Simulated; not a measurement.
**Relaxing caesium (hcp)**

The calculation used an electronic-structure code, DFT, revPBE, plane waves (420 eV) with PAW, scalar-relativistic. (PAW data from PBE, frozen cores regenerated.)

k-point mesh 7×7×4, Fermi-Dirac smearing 0.1 eV, no spin polarisation. Cell and atoms relax.

Starting structure:

```xyz
2
Lattice="5.3855 0.0000 0.0000 -2.6927 4.6640 0.0000 0.0000 0.0000 8.7945" Properties=species:S:1:pos:R:3 pbc="T T T"
Cs    0.0000    3.1093    2.1986
Cs    2.6927    1.5547    6.5959
```

Question: What cell does the relaxation end in?

Answer: P6_3/mmc with a = 5.665 Å, c = 9.292 Å (c/a = 1.640); 129.14 Å³ per atom against 110.45 at the start (16.9 %).

Question: How much energy does the relaxation gain?

Answer: 18.5 meV per atom.

Timing: the revPBE relaxation behind this (2 atoms in its input) took 6.3 s on 2 threads of Intel Xeon 6975P-C (Granite Rapids). The host was shared, so the time is rough. The program was a development build.
